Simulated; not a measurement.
An ordered 4-atom cell of RbNaF2 on the rocksalt lattice (R-3m), relaxed with r2SCAN, was run in a PAW code under altered settings. All numbers are computed, without spin polarisation but where a row says otherwise.

```xyz
4
Lattice="1.7868 1.0316 6.0683 -1.7868 1.0316 6.0683 0.0000 -2.0632 6.0683" Properties=species:S:1:pos:R:3 pbc="T T T"
Na    1.7868    1.0316    6.0683
Rb    0.0000    0.0000    9.1024
F     0.0000    0.0000    4.8328
F     0.0000    0.0000   13.3720
```

The base run's other keys:
```yaml
kpoints:
  mp_grid: { grid: [4, 4, 4] }
hamiltonian:
  xc: hse06
scf:
  occupations: { method: fixed }
  n_extra_bands: 5
```

It takes 14 iterations with 1293 plane waves at 420 eV and 13 k points, and leaves a mean stress of +1.07 GPa. The gap over this mesh is 7.869 eV.

Outcomes, with energy and stress as changes against the base:
```
                                setting    outcome  ΔF (meV/atom)  Δ mean stress (GPa)  gap on the mesh (eV)  iterations
  PBE hybrid, exx coeff 0.3, unscreened  converged              –                 -0.3                 9.200          15
                     hamiltonian.xc: hf  converged              –                 +1.3                17.335          24
                scf.n_extra_bands: 5000    refused              –                    –                     –           –
hamiltonian.pseudopotentials: ultrasoft    refused              –                    –                     –           –
```
A dash marks a value that wasn't obtained or can't be compared. Stress is positive in compression.

- PBE hybrid, exx coeff 0.3, unscreened. That is 30 % exact exchange, at all ranges, against HSE06's 25 % screened at 0.208 1/Å. The mean stress moves by -0.3 GPa and the gap on the mesh by +1.331 eV (to 9.200). Totals of different functionals aren't comparable.
- hamiltonian.xc: hf. The mean stress moves by +1.3 GPa and the gap on the mesh by +9.467 eV (to 17.335). It's another functional on the same cell, so totals aren't comparable.
- scf.n_extra_bands: 5000. The input is refused before any iteration. Error: inconsistent input (scf.n_extra_bands, basis.ecutwfc, kpoints): n_bands = 5016 exceeds the smallest per-k basis n_pw = 1292 (k-point 7, counted from 0 among those solved) — raise basis.ecutwfc or lower scf.n_extra_bands
- hamiltonian.pseudopotentials: ultrasoft. The input is refused before any iteration. Error: YAML parse error: line 15 column 29: unknown variant `uspp`, expected one of nc, nc_fr, paw, paw_fr, all_electron

The program warns that its thresholds are loose for a hybrid's stress.

The meshes of the hybrids are coarse, so their gaps aren't converged to the digits shown.
